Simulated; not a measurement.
The calculation used DFT PBE, scalar-relativistic, plane waves, PAW. All cells share a 420 eV cutoff and Γ-centred k meshes spaced about 0.3 Å⁻¹ or finer (0.25 for metals, 2π included). These runs have no spin polarisation.

All energies are static (0 K, no zero-point motion).

Two relaxed structures of Cu₅SnO₂:

A.

Space group P4/mmm (No. 123). a = 4.316 Å, b = 4.316 Å, c = 6.367 Å, α = 90.00°, β = 90.00°, γ = 90.00°
```
atom  site  symmetry       x       y       z
  Cu    4i      2mm. 0.5000  0.0000  0.3140
  Cu    1d     4/mmm  0.5000  0.5000  0.5000
  Sn    1a     4/mmm  0.0000  0.0000  0.0000
   O    2f      mmm. 0.5000  0.0000  0.0000
```

B.

Space group P-3m1 (No. 164). a = 3.168 Å, b = 3.168 Å, c = 12.915 Å, α = 90.00°, β = 90.00°, γ = 120.00°
```tsv
atom	site	symmetry	x	y	z
Cu	1a	-3m.	0.0000	0.0000	0.0000
Cu	2d	3m.	0.6667	0.3333	0.7984
Cu	2d	3m.	0.6667	0.3333	0.3410
Sn	1b	-3m.	0.0000	0.0000	0.5000
O	2c	3m.	0.0000	0.0000	0.8590
```

Problem. Which form is favoured at zero pressure, and by what margin per atom?

Solution. They are level within the accuracy (3 meV/atom apart, with A the lower in these runs). A has space group P4/mmm (No. 123), 14.8 Å³/atom and no gap on its mesh; B has space group P-3m1 (No. 164), 14.0 Å³/atom and no gap. In A, around Cu on a site of symmetry 2mm lie 1 O at 2.00 Å, 3 Cu at 2.37–2.46 Å and 2 Sn at 2.94 Å; Sn has 4 O at 2.16 Å and 8 Cu at 2.94 Å; around O lie 2 Cu at 2.00 Å and 2 Sn at 2.16 Å; 1 more site not described. In B, Cu on a site of symmetry -3m has 2 O at 1.82 Å and 12 Cu at 3.17–3.18 Å; Sn is surrounded by 6 Cu at 2.75 Å and 6 Sn at 3.17 Å; O has 1 Cu at 1.82 Å, 3 Cu at 1.99 Å, 3 Cu at 3.17 Å and 6 O at 3.17 Å; 2 more sites not described. Both come from trial cells of a structure search, whose lowest cell (P-3m1, 14.1 Å³/atom) lies 107 meV/atom below the lower of the two.

The k mesh leaves some 4 meV/atom of noise in the energy of each metallic cell. In P4/mmm, P-3m1 an odd number of electrons in the primitive cell allows no gap without spin; a larger cell or a magnetic state could open one. No Hubbard U is applied to the 3d shell of Cu. Trial moments fell under 0.15 μB along the way in P4/mmm and P-3m1; another start might hold them. Cells relaxed within their symmetry can be saddle points. Some types were kept out of the candidates beforehand, so the set may lack a known form.

Run times: 5 of the runs behind this (PBE cell relaxation; inputs of 8 atoms) took 1.7 to 4.9 min of wall time each (median 2.7 min), on one thread of Intel Xeon Platinum 8488C (Sapphire Rapids). Launch command: `dft run input.yaml --threads 1 --pin off --max-ram 2560MiB --backend cpu --events-out ev --progress --plain --runs-dir out`. The hosts were shared, so the times are rough. The program was a development build.
